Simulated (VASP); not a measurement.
Runs of VASP 6.6.1 on TiO. It takes space group P4/mmm (No. 123, tetragonal). Conventional cell: a = 3.009 Å, b = 3.009 Å, c = 3.680 Å, α = 90.00°, β = 90.00°, γ = 90.00°. Ti (site symmetry 4/mmm) has 2 O at 1.84 Å as nearest neighbours. Around O (site symmetry 4/mmm) lie 2 Ti at 1.84 Å. The cell was built by a generator and needn't be a form met in nature.

```csv
level,gap on the mesh (eV),pressure (GPa),relaxed volume (Å³/atom)
RPBE,none,0.0,17.42
rev-vdW-DF2,none,0.0,16.16
vdW-DF-cx,none,-0.1,15.87
revPBE,none,0.0,(a)
optB88-vdW,none,0.0,(b)
```

Alike in all rows: task relaxation of cell and atoms; potentials or basis VASP PAW PBE potentials, release 64 (Ti_sv, O); no spin polarisation; cell relaxed; k mesh 9 × 9 × 7; cutoff (eV) 600; smearing fermi-dirac 0.05 eV.

Estimate the missing entries.

(a) 17.22; (b) 16.23.

Caveats: the PAW data sets were made with another functional, which shifts forces and pressure a little; semilocal functionals often make such compounds metallic where correlation or magnetic order opens a gap, which also shifts bond lengths.

A gap of «none» marks a metal or a gap under the smearing width.

Runs at the PBE level aren't shown here.

Wall times with 2 atoms in the input: RPBE cell relaxation, 52 s; revPBE cell relaxation, 60 s; optB88-vdW cell relaxation, 77 s; vdW-DF-cx cell relaxation, 2.5 min; rev-vdW-DF2 cell relaxation, 2.9 min. They ran on one MPI rank of Intel Xeon 6975P-C (Granite Rapids). The times give a sense of scale, and aren't a controlled comparison. The hosts were shared with other jobs.
